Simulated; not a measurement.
**Screening candidate structures of Zr₇Ge**

Theory: DFT PBE, scalar-relativistic, plane waves, PAW. The screen uses 420 eV, coarse Γ-centred meshes (up to 0.6 Å⁻¹ on the start cell), Gaussian smearing of 0.2 eV, tolerances of 0.08 eV/Å and 0.8 GPa and 16 steps at most, with the symmetry of each start kept. No spin polarisation. Energies are free energies per atom, good to about 0.1 eV/atom between metallic cells, end volumes are rough, and groups of ends are read at 0.1 Å.

The candidates are structure types from databases with the species swapped, cells proposed by chemical analogy and random cells on Wyckoff sites, with guessed sizes.

```
 #                     made from                      sites  V start (Å³/atom)
 1          random sites (F-43m)          Zr 24f, 4c; Ge 4a               17.2
 2            Mg7Sn cell (P-6m2)       Zr 3j, 3k, 1d; Ge 1a               21.0
 3          random sites (Pm-3m)       Zr 3d, 3c, 1b; Ge 1a               21.1
 4   proposed by analogy (Im-3m)           Zr 6b, 8c; Ge 2a               21.3
 5          random sites (F-43m)          Zr 24f, 4b; Ge 4c               17.9
 6   proposed by analogy (P-6m2)       Zr 3j, 3k, 1f; Ge 1a               22.1
 7            Fe7Co cell (Im-3m)           Zr 6b, 8c; Ge 2a               17.6
 8            Si7Ge cell (P-43m)           Zr 4e, 3c; Ge 1a               22.4
 9            Mg7Cu cell (P-6m2)       Zr 3j, 3k, 1b; Ge 1e               21.8
10          random sites (F-43m)  Zr 16e, 4d, 4a, 4c; Ge 4b               21.0
11  proposed by analogy (P4/mmm)   Zr 2h, 2g, 2h, 1b; Ge 1a               21.4
12           random sites (R-3m)       Zr 6c, 9e, 6c; Ge 3b               18.0
13   proposed by analogy (Fm-3m)          Zr 24d, 4b; Ge 4a               21.0
14          random sites (P-43m)           Zr 3c, 4e; Ge 1b               17.8
15         random sites (P4/mmm)   Zr 4k, 1c, 1b, 1a; Ge 1d               20.0
16           random sites (R-3m)          Zr 3a, 18f; Ge 3b               17.3
17         random sites (P4/mmm)   Zr 4n, 1d, 1a, 1b; Ge 1c               19.0
18           random sites (R-3m)          Zr 18h, 3b; Ge 3a               18.5
19            Mg7Zn cell (P-6m2)       Zr 3k, 3j, 1e; Ge 1b               21.7
20          random sites (F-43m)          Zr 24g, 4c; Ge 4a               19.5
21            CuPt7 cell (Fm-3m)          Zr 4b, 24d; Ge 4a               16.2
22            CuPt7 cell (Fm-3m)          Zr 4a, 24d; Ge 4b               16.4
23             YMg7 cell (P-6m2)       Zr 3j, 3k, 1f; Ge 1a               22.9
24   proposed by analogy (P-6m2)   Zr 2h, 1b, 2h, 2g; Ge 1a               22.1
25          random sites (Pm-3m)           Zr 6f, 1a; Ge 1b               20.3
26         random sites (P6/mmm)           Zr 6l, 1a; Ge 1b               19.4
```

Question: What does the screen give?

Answer: The lowest end has space group P4/mmm (No. 123) and 21.9 Å³/atom; only candidate 11 reaches it. The lowest start before relaxing, candidate 13, ends close behind. 4 other ends lie within 0.1 eV/atom of it, so the top isn't resolved yet.

| # | E start (eV/atom) | E end (eV/atom) | end group | V end (Å³/atom) | finished | same end as |
| --- | --- | --- | --- | --- | --- | --- |
| 11 | 0.08 | 0.00 | P4/mmm | 21.9 | yes | - |
| 13 | 0.03 | 0.02 | Fm-3m | 21.9 | yes | - |
| 22 | 0.67 | 0.03 | Fm-3m | 21.9 | yes | 13 |
| 21 | 0.71 | 0.03 | Fm-3m | 21.9 | yes | 13 |
| 9 | 0.04 | 0.04 | P-6m2 | 22.1 | yes | - |
| 2 | 0.08 | 0.04 | P-6m2 | 22.0 | yes | 9 |
| 23 | 0.08 | 0.04 | P-6m2 | 22.1 | yes | 9 |
| 6 | 0.05 | 0.04 | P-6m2 | 22.1 | yes | 9 |
| 19 | 0.05 | 0.04 | P-6m2 | 22.1 | yes | 9 |
| 24 | 0.11 | 0.05 | P-6m2 | 22.6 | yes | - |
| 7 | 0.40 | 0.08 | Im-3m | 21.8 | yes | - |
| 4 | 0.10 | 0.10 | Im-3m | 21.8 | yes | 7 |
| 16 | 2.89 | 0.54 | R-3m | 23.4 | yes | - |
| 1 | 3.28 | 0.58 | F-43m | 26.8 | yes | - |
| 18 | 1.83 | 0.70 | R-3m | 24.9 | yes | - |
| 3 | 0.88 | 0.78 | Pm-3m | 24.3 | yes | - |
| 14 | 3.22 | 0.84 | P-43m | 24.7 | yes | - |
| 12 | 7.85 | 0.89 | R-3m | 22.6 | stopped early | - |
| 5 | 1.93 | 1.03 | F-43m | 26.0 | yes | - |
| 20 | 1.61 | 1.04 | F-43m | 26.1 | yes | 5 |
| 26 | 8.15 | 1.43 | P6/mmm | 33.2 | yes | - |
| 15 | 5.38 | 1.60 | P4/mmm | 34.6 | yes | - |
| 17 | 5.34 | 1.63 | P4/mmm | 32.9 | yes | - |
| 8 | 2.55 | 2.07 | P-43m | 32.3 | yes | - |
| 10 | 5.68 | 2.58 | F-43m | 37.7 | yes | - |
| 25 | 11.48 | 2.80 | Pm-3m | 48.6 | yes | - |

Energies count from the lowest end; groups are read at 0.1 Å. Cells stopped early, at the step cap or the time limit, are upper bounds. Ends are matched loosely, so a merged end can be a slightly distorted copy, and ends listed apart can be strained forms of one structure.

A magnetic state wasn't ruled out in cells without spin, among them P4/mmm, Fm-3m. The runs shown took about 20 CPU minutes on Arm Neoverse V1, a shared host. Some structure types and database cells were kept out of the candidates from the start, so a known form may be missing.
